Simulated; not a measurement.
This CdS5 structure is the end of a relaxation. The cell was found from a proposed guess, not taken from experiment.

Theory: DFT PBE, scalar-relativistic, plane waves, PAW. Cutoff 420 eV, Γ-centred mesh, Gaussian smearing, no spin polarisation.

```yaml
crystal:
  lattice:
    - [-3.15921, 3.15921, 3.60991]
    - [3.15921, -3.15921, 3.60991]
    - [3.15921, 3.15921, -3.60991]
  atoms:
    - { symbol: Cd, position: [0.00000, 0.00000, 0.00000] }
    - { symbol: S, position: [0.87165, 0.39876, 0.27041] }
    - { symbol: S, position: [0.60124, 0.87165, 0.47289] }
    - { symbol: S, position: [0.12835, 0.60124, 0.72959] }
    - { symbol: S, position: [0.39876, 0.12835, 0.52711] }
    - { symbol: S, position: [0.50000, 0.50000, 0.00000] }
```

The zero of energy is the elements' standard structures at the same level; no fitted shifts are applied.

Q: What space group does it have?

A: I4/m (No. 87). Conventional cell: a = 6.318 Å, c = 7.220 Å. Around Cd lie 4 S at 2.65 Å; around S on a site of symmetry m lie 1 S at 2.07 Å, 1 S at 2.43 Å and 1 Cd at 2.65 Å; S on a site of symmetry 4/m has 4 S at 2.43 Å.

Q: How far does it lie from the elements in energy?

A: +0.26 eV/atom. It can't be a ground state, since the elements alone are lower.

Q: Is it a metal?

A: Yes, bands cross the Fermi level on the 8×8×8 mesh.

The last run used an 8×8×8 mesh for its 6-atom cell and Gaussian smearing of 0.10 eV. No dispersion correction is applied, so the spacing and binding between layers, chains or molecules are poorly described. The reference form of S is held partly by dispersion forces, which this level lacks. Symmetry constrained the relaxation, so the result can be a saddle point. Another cell of the same search, in P1, lies 0.36 eV/atom lower, so this cell isn't the stable form at this level.

Time and hardware: 3 of the runs behind this (PBE cell relaxation; inputs of 6 to 12 atoms) took 28 s to 2.9 min of wall time each, on 1 to 4 threads of Intel Xeon 6975P-C (Granite Rapids). Launch command of the longest: `dft run input.yaml --threads 4 --pin off --max-ram 10240MiB --backend cpu --events-out ev --progress --plain --runs-dir out`. The hosts were shared, and the program was a development build.
